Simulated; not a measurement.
# LaOF (PbFCl type): bands and what follows from them

What do the bands of LaOF (PbFCl type) imply? The runs give effective masses.

Computed with an electronic-structure code (DFT PBE with spin–orbit coupling, plane waves, PAW, unless a step's input says otherwise).

7 further runs of the same task are left out: 7 set aside as unsound or not needed.

**1. Starting point**

It takes space group P4/nmm (No. 129, tetragonal). The conventional cell has a = 4.020 Å, b = 4.020 Å, c = 6.017 Å, α = 90.00°, β = 90.00°, γ = 90.00°. Around La (site symmetry 4mm) lie 4 O at 2.36 Å and 1 F at 2.43 Å. Around O (site symmetry -4m2) lie 4 La at 2.36 Å. F (site symmetry 4mm) has 1 La at 2.43 Å as nearest neighbours.

Coordinates:

```
La O F
1.0
     4.02049    0.00000    0.00000
     0.00000    4.02049    0.00000
     0.00000    0.00000    6.01718
La O F
2 2 2
Direct
  0.50000 0.00000 0.20603
  0.00000 0.50000 0.79397
  0.00000 0.00000 0.00000
  0.50000 0.50000 0.00000
  0.50000 0.00000 0.60976
  0.00000 0.50000 0.39024
```

Origin of the cell: volume kept, shape and atoms relaxed. At PBE, without spin–orbit coupling, an earlier run found 0.75 GPa for this cell of 16.211 Å³/atom (8×8×4 mesh), mesh gap 4.38 eV.

**2. Spin-orbit coupling: bands, spin texture**

File input.yaml:

```yaml
crystal:
  lattice:
    - [4.020488483, 0.0, 0.0]
    - [0.0, 4.020488483, 0.0]
    - [0.0, 0.0, 6.0171757314]
  atoms:
    - { symbol: La, position: [0.5, 0.0, 0.2060346902] }
    - { symbol: La, position: [0.0, 0.5, 0.7939653098] }
    - { symbol: O, position: [0.0, 0.0, 0.0] }
    - { symbol: O, position: [0.5, 0.5, 0.0] }
    - { symbol: F, position: [0.5, 0.0, 0.6097578263] }
    - { symbol: F, position: [0.0, 0.5, 0.3902421737] }
basis:
  ecutwfc: 420
  ecutrho_ratio: 4
kpoints:
  mp_grid: { grid: [6, 6, 4] }
  band_path:
    path:
      - [[0.0, 0.0, 0.0], [0.0, 0.5, 0.0], [0.5, 0.5, 0.0], [0.0, 0.0, 0.0], [0.0, 0.0, 0.5], [0.0, 0.5, 0.5], [0.5, 0.5, 0.5], [0.0, 0.0, 0.5]]
      - [[0.0, 0.5, 0.0], [0.0, 0.5, 0.5]]
      - [[0.5, 0.5, 0.0], [0.5, 0.5, 0.5]]
    npoints: 10
hamiltonian:
  xc: pbe
scf:
  occupations: { method: gaussian, width: 0.05 }
output:
  forces: true
  stress: true
  eigenvalues: true
  populations: true
  hubbard: { sites: [{ species: La, l: f }] }
  eigenstates:
    nscf_kmesh: { grid: [8, 8, 6] }
    de_dk: true
    e_range: [-2.5, 6.884059432687]
  write_density: true
  write_potential: true
  elf: true
  volumetric_format: npy
magnetization:
  noncollinear: true
  spin_orbit: true
```

Command:

```
> dft run input.yaml --threads 8 --pin off --max-ram 15360MiB --backend cpu --events-out ev --progress --plain --runs-dir out
```

The log of the run:

```text
Warning: RAYON_NUM_THREADS=8 ignored (pool sized by the plan → 8); use --threads N
La: projections on atomic orbitals take those of the free atom [Kr 4d10] 4f0 5s2 5p6 5d1 6s2, of charge +0.00 (hamiltonian.pseudopotentials.projection_atoms); the dataset's partial waves leave at most 8.5e-6 of an orbital's norm unspanned inside its sphere
Engine: dft, aarch64-unknown-linux-gnu
Pseudopotentials: kind: paw_fr
Pseudopotential: La, paw_fr, valence charge 11, recommended cutoff 420 eV (normal), La.paw#standard-fr
Pseudopotential: O, paw_fr, valence charge 6, recommended cutoff 420 eV (normal), O.paw#standard-fr
Pseudopotential: F, paw_fr, valence charge 7, recommended cutoff 420 eV (normal), F.paw#standard-fr
Functional definition: PBE
  parameter kappa = 0.804
  parameter beta = 0.06672455060314922
  exchange = pbe_x(kappa = kappa, mu = beta*pi^2/3)
  correlation = pbe_c(beta = beta)
non-collinear run that drives no moment, with spin-orbit: no starting moment large enough to seed its density (crystal.atoms[].spin), no starting occupations that ask for one, no magnetisation constraint and no magnetic field, so the semilocal B_xc is pinned to zero
Crystal: 6 atoms, lattice volume = 97.264 Å³
Basis set: ecut = 420 eV, 1893 PW (Γ), exchange–correlation on 54×54×90 points (8 copies of the dense FFT grid, shifted against one another)
Bands: 60, of which v1, the nominal top of the filled ones, is band 48 counted from 1 (47 counted from 0)
Symmetry: 16 space group operations + 16 with time reversal
Magnetic group: BNS 129.412 (UNI 1072), of the structure as read, at distance tolerance 4.6e-5 Å
k-points: 30 of 144
Projection manifold: j_resolved (fully-relativistic pseudo-atomic orbitals)
Non-local potential: La, projectors of the file, l = 0: 3, l = 1: 4, l = 2: 4, l = 3: 6
Non-local potential: O, projectors of the file, l = 0: 2, l = 1: 4, l = 2: 2
Non-local potential: F, projectors of the file, l = 0: 2, l = 1: 4, l = 2: 2
PAW form: soft (Blöchl's): semilocal exchange-correlation on the pseudo side does not see the compensation charge
PAW one-centre angular grid: La, 590 points (default); XC on 64 Gauss nodes
PAW one-centre angular grid: O, 110 points (default); XC on 64 Gauss nodes
PAW one-centre angular grid: F, 110 points (default); XC on 64 Gauss nodes
Initial density: superposition of atomic densities (chi_scale 0.1, normalization cell, long waves kept (reshape's long-wave potential 0.13 eV rms))
Initial wavefunctions: pseudopotential atomic-orbital guess
Functional: x = pbe(κ = 0.804, μ = 0.2195149727645171), c = pbe(β = 0.06672455060314922)
SCF iter   1: F=—  HF=-15292.290616 eV  |F-HF|=—  |Δ(HF+E_count)|=         —  Δρ=5.17e-1  dr2=3.93e2  dr2_m=0.00e0 (ungated)  ethr=3.10e-3  |M|=0.00e0 ∫|m|=0.00e0 μB  |m|>n=0.0e0 m-floor=0.0e0 τ_xc=0.0e0  β_m=0.30  ⟨swp⟩=4.0  Hψ=4793  notcnv=0
preconditioner: auto → Kerker (q_TF=auto, 2.425 Å⁻¹)  [metal: Δε(μ)=0.017 eV  Ē_g=10.649 eV  σ=0.050 eV  W_gap=0.19  n_scr=20 (ndim 8)  ℏωp=25.0 eV  f_vac=0.000  D(μ)=24.43/eV (n_scr^D=504)]
spin=Noncollinear: Kerker preconditioning applied to the charge; magnetization (m_x, m_y, m_z) channels mix plain (no charge-response kernel on spin).
SCF iter   2: F=—  HF=-15280.875024 eV  |F-HF|=—  |Δ(HF+E_count)|=    1.14e1  Δρ=1.63e-1  dr2=2.02e1  dr2_m=0.00e0 (ungated)  ethr=3.10e-3  |M|=0.00e0 ∫|m|=0.00e0 μB  |m|>n=0.0e0 m-floor=0.0e0 τ_xc=0.0e0  β_m=0.27  ⟨swp⟩=15.3  Hψ=7721  notcnv=0  defer=48
preconditioner: auto → Resta (q_TF=auto, 2.425 Å⁻¹)  ε∞=3.6  [insulator: Δε(μ)=7.336 eV  Ē_g=15.576 eV  σ=0.050 eV  W_gap=1.00  n_scr=20 (ndim 8)  ℏωp=25.0 eV  f_vac=0.000  D(μ)=0.00/eV (n_scr^D=0)  ε∞_Penn≈3.6]
spin=Noncollinear: Resta preconditioning applied to the charge; magnetization (m_x, m_y, m_z) channels mix plain (no charge-response kernel on spin).
SCF iter   3: F=—  HF=-15276.845907 eV  |F-HF|=—  |Δ(HF+E_count)|=    4.03e0  Δρ=9.39e-2  dr2=7.36e0  dr2_m=0.00e0 (ungated)  ethr=3.10e-3  |M|=0.00e0 ∫|m|=0.00e0 μB  |m|>n=0.0e0 m-floor=0.0e0 τ_xc=0.0e0  β_m=0.53  ⟨swp⟩=5.3  Hψ=2107  notcnv=0  defer=140
SCF iter   4: F=—  HF=-15274.579125 eV  |F-HF|=—  |Δ(HF+E_count)|=    2.27e0  Δρ=1.83e-2  dr2=3.56e-1  dr2_m=0.00e0 (ungated)  ethr=3.10e-3  |M|=0.00e0 ∫|m|=0.00e0 μB  |m|>n=0.0e0 m-floor=0.0e0 τ_xc=0.0e0  β_m=0.63  ⟨swp⟩=9.3  Hψ=2828  notcnv=0  defer=204
SCF iter   5: F=—  HF=-15274.523658 eV  |F-HF|=—  |Δ(HF+E_count)|=   5.55e-2  Δρ=6.85e-3  dr2=6.20e-2  dr2_m=0.00e0 (ungated)  ethr=7.41e-4  |M|=0.00e0 ∫|m|=0.00e0 μB  |m|>n=0.0e0 m-floor=0.0e0 τ_xc=0.0e0  β_m=0.68  ⟨swp⟩=8.0  Hψ=2369  notcnv=0  defer=272
SCF iter   6: F=—  HF=-15274.526103 eV  |F-HF|=—  |Δ(HF+E_count)|=   2.44e-3  Δρ=5.42e-3  dr2=3.60e-2  dr2_m=0.00e0 (ungated)  ethr=1.29e-4  |M|=0.00e0 ∫|m|=0.00e0 μB  |m|>n=0.0e0 m-floor=0.0e0 τ_xc=0.0e0  β_m=0.71  ⟨swp⟩=5.9  Hψ=1711  notcnv=0  defer=226
SCF iter   7: F=—  HF=-15274.526802 eV  |F-HF|=—  |Δ(HF+E_count)|=   6.99e-4  Δρ=3.44e-3  dr2=1.54e-2  dr2_m=0.00e0 (ungated)  ethr=7.49e-5  |M|=0.00e0 ∫|m|=0.00e0 μB  |m|>n=0.0e0 m-floor=0.0e0 τ_xc=0.0e0  β_m=0.84  ⟨swp⟩=3.9  Hψ=1265  notcnv=0  defer=196
SCF iter   8: F=—  HF=-15274.524099 eV  |F-HF|=—  |Δ(HF+E_count)|=   2.70e-3  Δρ=1.99e-3  dr2=6.13e-3  dr2_m=0.00e0 (ungated)  ethr=3.20e-5  |M|=0.00e0 ∫|m|=0.00e0 μB  |m|>n=0.0e0 m-floor=0.0e0 τ_xc=0.0e0  β_m=0.92  ⟨swp⟩=5.0  Hψ=1436  notcnv=0  defer=186
SCF iter   9: F=—  HF=-15274.522677 eV  |F-HF|=—  |Δ(HF+E_count)|=   1.42e-3  Δρ=1.23e-3  dr2=2.28e-3  dr2_m=0.00e0 (ungated)  ethr=1.28e-5  |M|=0.00e0 ∫|m|=0.00e0 μB  |m|>n=0.0e0 m-floor=0.0e0 τ_xc=0.0e0  β_m=0.96  ⟨swp⟩=4.5  Hψ=1491  notcnv=0  defer=178
SCF iter  10: F=—  HF=-15274.521787 eV  |F-HF|=—  |Δ(HF+E_count)|=   8.90e-4  Δρ=8.22e-5  dr2=5.46e-6  dr2_m=0.00e0 (ungated)  ethr=4.75e-6  |M|=0.00e0 ∫|m|=0.00e0 μB  |m|>n=0.0e0 m-floor=0.0e0 τ_xc=0.0e0  β_m=0.98  ⟨swp⟩=5.2  Hψ=1870  notcnv=0  defer=210
SCF iter  11: F=—  HF=-15274.521807 eV  |F-HF|=—  |Δ(HF+E_count)|=   1.99e-5  Δρ=1.47e-5  dr2=2.75e-7  dr2_m=0.00e0 (ungated)  ethr=1.14e-8  |M|=0.00e0 ∫|m|=0.00e0 μB  |m|>n=0.0e0 m-floor=0.0e0 τ_xc=0.0e0  β_m=0.99  ⟨swp⟩=2.6  Hψ=1639  notcnv=0  defer=170
SCF iter  12: F=—  HF=-15274.521899 eV  |F-HF|=—  |Δ(HF+E_count)|=   9.26e-5  Δρ=5.41e-6  dr2=2.29e-8  dr2_m=0.00e0 (ungated)  ethr=5.74e-10  |M|=0.00e0 ∫|m|=0.00e0 μB  |m|>n=0.0e0 m-floor=0.0e0 τ_xc=0.0e0  β_m=1.00  ⟨swp⟩=2.2  Hψ=1581  notcnv=0  defer=168
SCF iter  13: F=—  HF=-15274.521899 eV  |F-HF|=—  |Δ(HF+E_count)|=   2.14e-8  Δρ=8.91e-7  dr2=8.42e-10  dr2_m=0.00e0 (ungated)  ethr=4.78e-11  |M|=0.00e0 ∫|m|=0.00e0 μB  |m|>n=0.0e0 m-floor=0.0e0 τ_xc=0.0e0  β_m=1.00  ⟨swp⟩=2.1  Hψ=1508  notcnv=0  defer=168
SCF iter  14: F=—  HF=-15274.521899 eV  |F-HF|=—  |Δ(HF+E_count)|=  4.42e-10  Δρ=5.08e-7  dr2=1.99e-10  dr2_m=0.00e0 (ungated)  ethr=1.75e-12  |M|=0.00e0 ∫|m|=0.00e0 μB  |m|>n=0.0e0 m-floor=0.0e0 τ_xc=0.0e0  β_m=0.89  ⟨swp⟩=2.2  Hψ=1518  notcnv=0  defer=168
SCF iter  15: F=-15274.521899 eV  HF=-15274.521899 eV  |F-HF|=5.46e-12  |Δ(HF+E_count)|=  2.73e-11  Δρ=7.82e-8  dr2=5.89e-12  dr2_m=0.00e0 (ungated)  ethr=1.00e-12  |M|=0.00e0 ∫|m|=0.00e0 μB  |m|>n=0.0e0 m-floor=0.0e0 τ_xc=0.0e0  ⟨swp⟩=26.3  Hψ=9101  notcnv=0
SCF 1 converged in 15 iterations: F = -15274.521899 eV  dr2 = 5.89e-12
NSCF: frozen V_eff on 93 k-points
NSCF: frozen V_eff on 60 k-points
SCF converged after 15 iterations
Magnetization: |M| = 0.0000 μB,  M = (+0.0000, +0.0000, +0.0000) μB
Absolute magnetization: 0.0000 μB (∫|m|)
  site 0: m = (+0.0000, +0.0000, +0.0000) μB, |m| = 0.0000 μB  (R = 0.97 Å)
  site 1: m = (+0.0000, +0.0000, +0.0000) μB, |m| = 0.0000 μB  (R = 0.97 Å)
  site 2: m = (+0.0000, +0.0000, +0.0000) μB, |m| = 0.0000 μB  (R = 0.97 Å)
  site 3: m = (+0.0000, +0.0000, +0.0000) μB, |m| = 0.0000 μB  (R = 0.97 Å)
  site 4: m = (+0.0000, +0.0000, +0.0000) μB, |m| = 0.0000 μB  (R = 1.00 Å)
  site 5: m = (+0.0000, +0.0000, +0.0000) μB, |m| = 0.0000 μB  (R = 1.00 Å)
Free energy (F): -15274.521899 eV
Harris-Foulkes:  -15274.521899 eV  (|F-HF|=5.46e-12)
Internal energy: -15274.521899 eV  (E = F + TS)
E sigma→0 (E₀):  -15274.521899 eV
Fermi energy:    10.014968 eV
--- Per-component energies (eV) ---
  E_band       = -95.109355
  E_kinetic    = 1150.821704
  E_local      = -2461.929564  (includes V_loc(G=0)·N_el)
  E_nonlocal   = 434.573933
  E_hartree    = 902.896802
  E_xc         = -589.162586
  E_vxc        = -692.090126  (∫ρ·V_xc dr)
  E_paw        = -11560.913282  (= ΣΔE_a)
  E_vpaw       = -332.287953  (= ΣTr[D̂ρ^β])
  E_aug_tail   = 0.008966  (compensation charges beyond the density's cutoff)
  E_ewald      = -3150.817872
  E_smearing   = -0.000000  (= −TS)
  E_closure    = -0.000000  (closes the sum)
  Σ components = -15274.521899   (vs F -15274.521899, Δ=0.00e0)
--- Forces (eV/Å), atoms counted from 1 ---
  atom   1  La    -0.00000000     0.00000000    -0.00118397
  atom   2  La     0.00000000     0.00000000     0.00118397
  atom   3  O      0.00000000     0.00000000    -0.00000000
  atom   4  O     -0.00000000     0.00000000     0.00000000
  atom   5  F      0.00000000     0.00000000    -0.00431953
  atom   6  F     -0.00000000     0.00000000     0.00431953
  max |Σ_I F_I| component: 8.67e-19 eV/Å
--- Stress (GPa, compression-positive) ---
        0.747328       0.000000      -0.000000
        0.000000       0.747328      -0.000000
       -0.000000      -0.000000       0.681358
  P = ⅓ Tr σ = 0.7253 GPa (7.253 kbar)
--- Band table (eV; the first three rows and the last of 30) ---
  k-point 0: bands = ["-21.8502", "-21.8502", "-21.6005", "-21.6005", "-13.4893", "-13.4893", "-13.2873", "-13.2873", "-9.0851", "-9.0851", "-7.5819", "-7.5819", "-6.9115", "-6.9115", "-6.7470", "-6.7470", "-5.0344", "-5.0344", "-4.4621", "-4.4621", "-4.4440", "-4.4440", "-3.4491", "-3.4491", "4.7096", "4.7096", "4.7459", "4.7459", "4.8832", "4.8832", "4.9106", "4.9106", "5.4455", "5.4455", "5.4848", "5.4848", "5.7967", "5.7967", "6.1017", "6.1017", "6.2752", "6.2752", "6.3203", "6.3203", "7.5034", "7.5034", "7.5652", "7.5652", "12.2149", "12.2149", "12.3872", "12.3872", "12.8744", "12.8744", "12.9960", "12.9960", "13.1246", "13.1246", "13.1555", "13.1555"]
  k-point 1: bands = ["-21.8364", "-21.8364", "-21.6149", "-21.6149", "-13.4897", "-13.4897", "-13.2968", "-13.2968", "-9.0696", "-9.0696", "-7.5818", "-7.5818", "-6.9045", "-6.9045", "-6.7346", "-6.7346", "-5.0099", "-5.0099", "-4.4733", "-4.4733", "-4.4343", "-4.4343", "-3.4839", "-3.4839", "4.4561", "4.4561", "4.7140", "4.7140", "4.7599", "4.7599", "5.1623", "5.1623", "5.4622", "5.4622", "5.5069", "5.5069", "5.7780", "5.7780", "6.0528", "6.0528", "6.2531", "6.2531", "6.3410", "6.3410", "7.5574", "7.5574", "7.6275", "7.6275", "12.3792", "12.3792", "12.5327", "12.5327", "12.8742", "12.8742", "12.9652", "12.9652", "13.0768", "13.0768", "13.1340", "13.1340"]
  k-point 2: bands = ["-21.8205", "-21.8205", "-21.6313", "-21.6313", "-13.4893", "-13.4893", "-13.3070", "-13.3070", "-9.0538", "-9.0538", "-7.5816", "-7.5816", "-6.8980", "-6.8980", "-6.7221", "-6.7221", "-4.9824", "-4.9824", "-4.5055", "-4.5055", "-4.4047", "-4.4047", "-3.5203", "-3.5203", "4.2457", "4.2457", "4.7223", "4.7223", "4.7784", "4.7784", "5.1881", "5.1881", "5.4671", "5.4671", "5.5162", "5.5162", "5.7603", "5.7603", "6.0328", "6.0328", "6.2021", "6.2021", "6.4010", "6.4010", "7.6061", "7.6061", "7.6817", "7.6817", "12.6059", "12.6059", "12.7535", "12.7535", "12.8192", "12.8192", "12.9309", "12.9309", "12.9792", "12.9792", "13.1277", "13.1277"]
  k-point 29: bands = ["-21.6192", "-21.6192", "-21.6192", "-21.6192", "-13.3868", "-13.3868", "-13.3868", "-13.3868", "-9.4613", "-9.4613", "-9.4613", "-9.4613", "-6.6309", "-6.6309", "-6.6309", "-6.6309", "-4.8954", "-4.8954", "-4.8954", "-4.8954", "-3.2020", "-3.2020", "-3.2020", "-3.2020", "4.3247", "4.3247", "4.3247", "4.3247", "4.4910", "4.4910", "4.4910", "4.4910", "5.5429", "5.5429", "5.5429", "5.5429", "6.9524", "6.9524", "6.9524", "6.9524", "7.2601", "7.2601", "7.2601", "7.2601", "7.5206", "7.5206", "7.5206", "7.5206", "12.8921", "12.8921", "12.8921", "12.8921", "12.9668", "12.9668", "12.9668", "12.9668", "13.0749", "13.0749", "13.0749", "13.0749"]
--- Löwdin populations: 6 sites ---
  site symbol       q [e]
     0     La      9.9639
     1     La      9.9639
     2      O      6.4962
     3      O      6.4962
     4      F      7.4888
     5      F      7.4888
  spilling = 0.002127 (of n_electrons = 48.000000)
--- Occupation matrices: 2 shells (Löwdin-built; ε = 2.00e-2, provisional) ---
  La0 f_4F: site group C4v (4mm)
  La0 f_4F spinor Tr n = 0.2866  λ = 0.014 0.014 0.015 0.015 0.015 0.015 0.021 0.021 0.022 0.022 0.022 0.022 0.033 0.033  [14× z3 0.14 E3/2(0.57)]
  La1 f_4F: site group C4v (4mm)
  La1 f_4F spinor Tr n = 0.2866  λ = 0.014 0.014 0.015 0.015 0.015 0.015 0.021 0.021 0.022 0.022 0.022 0.022 0.033 0.033  [14× z3 0.14 E3/2(0.57)]
  Tr n, λ and their labels are of the run-group-symmetrised matrices; stabiliser: 32 of 32 elements of G0×{1,Θ} (closed), max defect 1.6e-16 at τ = 4.2e-3
--- Fermi surface from the table of eigenstates not read: on its mesh, or on one of the eight of every second point, the electrons fill whole bands (an insulator's do; a metal wants a denser output.eigenstates.nscf_kmesh) ---
```

Run time: 74 s. Hardware: 8 threads of Arm Neoverse N1, shared host; peak memory 1.4 GiB.

In short: volume 16.211 Å³/atom, pressure 0.73 GPa, mesh gap 4.40 eV.

Band energies at the corners of the path (eV from the valence-band top), the four nearest on each side:

| point | filled | empty |
| --- | --- | --- |
| Γ | -0.33 -0.33 -0.27 -0.27 | 4.38 4.38 4.55 4.55 |
| X | -0.48 -0.48 -0.48 -0.48 | 5.08 5.08 5.08 5.08 |
| M | -0.26 -0.26 -0.26 -0.26 | 5.03 5.03 5.03 5.03 |
| Z | -0.23 -0.23 -0.15 -0.15 | 4.77 4.77 4.92 4.92 |
| R | -0.45 -0.45 -0.45 -0.45 | 5.10 5.10 5.10 5.10 |
| A | -0.31 -0.31 -0.31 -0.31 | 5.06 5.06 5.06 5.06 |

Highest filled and lowest empty level along the path:

| distance (1/Å) | highest filled (eV) | lowest empty (eV) |
| --- | --- | --- |
| 0.00 | -0.27 | 4.38 |
| 0.23 | -0.31 | 4.54 |
| 0.47 | -0.29 | 4.84 |
| 0.70 | -0.38 | 5.04 |
| 0.94 | -0.42 | 5.07 |
| 1.17 | -0.27 | 5.05 |
| 1.41 | -0.22 | 5.03 |
| 1.67 | -0.20 | 5.02 |
| 2.00 | -0.05 | 4.98 |
| 2.34 | -0.19 | 4.67 |
| 2.67 | -0.27 | 4.38 |
| 2.82 | -0.24 | 4.45 |
| 2.98 | -0.19 | 4.61 |
| 3.14 | -0.15 | 4.76 |
| 3.35 | -0.15 | 4.80 |
| 3.58 | -0.10 | 4.94 |
| 3.82 | -0.20 | 5.09 |
| 4.05 | -0.44 | 5.10 |
| 4.28 | -0.35 | 5.10 |
| 4.52 | -0.26 | 5.07 |
| 4.75 | -0.31 | 5.06 |
| 5.08 | -0.03 | 5.08 |
| 5.42 | -0.04 | 4.99 |
| 5.75 | -0.16 | 4.79 |
| 5.91 | -0.48 | 5.08 |
| 6.07 | -0.48 | 5.09 |
| 6.22 | -0.46 | 5.10 |
| 6.38 | -0.45 | 5.10 |
| 6.48 | -0.26 | 5.03 |
| 6.64 | -0.29 | 5.04 |
| 6.80 | -0.31 | 5.06 |

Density in a lattice plane of the grid's cell (edges 4.02 and 6.02 Å, at 0.000 of the third edge), which holds La and O and F.

Values in e/Å³, 12 rows by 8 columns:
```
 3.14  1.22  0.20  0.06  0.04  0.06  0.20  1.22
 0.34  0.21  0.08  0.05  0.06  0.05  0.08  0.21
 0.06  0.05  0.08  0.28  0.55  0.28  0.08  0.05
 0.02  0.04  0.20  2.02  7.22  2.02  0.20  0.04
 0.01  0.03  0.25  3.17 11.63  3.17  0.25  0.03
 0.01  0.02  0.11  0.67  1.69  0.67  0.11  0.02
 0.01  0.02  0.07  0.24  0.37  0.24  0.07  0.02
 0.02  0.05  0.28  1.02  1.35  1.02  0.28  0.05
 0.06  0.11  0.69  1.69  1.44  1.69  0.69  0.11
 0.34  0.28  0.72  1.64  1.48  1.64  0.72  0.28
 3.14  1.30  0.49  1.08  1.52  1.08  0.49  1.30
 7.67  3.14  0.39  0.20  0.27  0.20  0.39  3.14
```
Columns run along the first of these edges and rows up along the second, over one cell in 8 and 12 even steps from the bottom left corner. Atoms in the plane (fractional): La at (0.50, 0.21), O at (0.00, 0.00), F at (0.50, 0.61).

ELF in the same plane.

Values, 12 rows by 8 columns:
```
0.78 0.80 0.46 0.04 0.02 0.04 0.46 0.80
0.62 0.47 0.09 0.03 0.07 0.03 0.09 0.47
0.10 0.05 0.07 0.50 0.68 0.50 0.07 0.05
0.01 0.03 0.44 0.81 0.73 0.81 0.44 0.03
0.01 0.06 0.54 0.81 0.55 0.81 0.54 0.06
0.01 0.03 0.25 0.63 0.75 0.63 0.25 0.03
0.01 0.01 0.05 0.12 0.16 0.12 0.05 0.01
0.01 0.04 0.55 0.81 0.77 0.81 0.55 0.04
0.10 0.09 0.76 0.71 0.10 0.71 0.76 0.09
0.62 0.26 0.59 0.67 0.12 0.67 0.59 0.26
0.78 0.75 0.27 0.79 0.87 0.79 0.27 0.75
0.22 0.78 0.42 0.16 0.45 0.16 0.42 0.78
```
Columns run along the first of these edges and rows up along the second, over one cell in 8 and 12 even steps from the bottom left corner. Atoms in the plane (fractional): La at (0.50, 0.21), O at (0.00, 0.00), F at (0.50, 0.61).

Both are smooth fields of the valence electrons: close to the nuclei they are not physical.

Outside the cores ELF peaks at 0.83 in the shell around O, 0.6 Å from O; 0.82 in the shell around F, 0.6 Å from F.

(Part 1 of 3 ends here.)
